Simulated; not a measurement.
**LaAg from its elements: all-electron against pseudopotential results**

```yaml
crystal:
  lattice:
    - [3.82880, 0.00000, 0.00000]
    - [0.00000, 3.82880, 0.00000]
    - [0.00000, 0.00000, 3.83714]
  atoms:
    - { symbol: La, position: [0.50000, 0.50000, 0.50000] }
    - { symbol: Ag, position: [0.00000, 0.00000, 0.00000] }
```

The cell comes from a relaxation on PAW files under the same functional, begun from a database entry that needn't be the ground state.

All numbers are PBE results (scalar-relativistic) from the program, with a Γ-centred 11×11×11 k mesh, Fermi–Dirac smearing of 0.05 eV, no spin polarisation. Methods: LAPW: all electrons, basis error target 0.5 meV/atom; PAW: frozen-core files, cutoff 420 eV; crystal datasets: all electrons, by PAW datasets that the program makes for each cell.

The elements are taken as Ag fcc, La dhcp, each relaxed on PAW files under the same functional and computed by the same method as the compound; zero-point and thermal terms are left out.

Spin–orbit coupling is left out, which matters for the heavy atoms.

(1) Give the formation energy by each method, with the residual pressure at this cell and the LAPW gap.

(2) Give the LAPW value for one formula unit in kJ/mol.

## Answers

(1) 

| method | ΔE(formation) (eV/atom) | P at this cell (GPa) | gap (eV) |
| --- | --- | --- | --- |
| LAPW | -0.264 | 0.01 | 0.00 |
| PAW | -0.264 | -0.01 | – |
| crystal datasets | -0.264 | 0.01 | – |

(2) -0.264 eV/atom × 2 atoms × 96.485 kJ/(mol·eV) = -50.9 kJ/mol, at zero temperature and without zero-point motion.

Time and hardware: 3 timed runs behind this (inputs of 2 atoms) needed 9.5 to 45 s of wall time each, on one thread of Arm Neoverse V2. Launch command: `dft run input.yaml --threads 1 --pin off --max-ram 2048MiB --backend cpu --events-out ev --progress --plain --runs-dir out`. The hosts were shared, so the times are rough. The program was a development build.
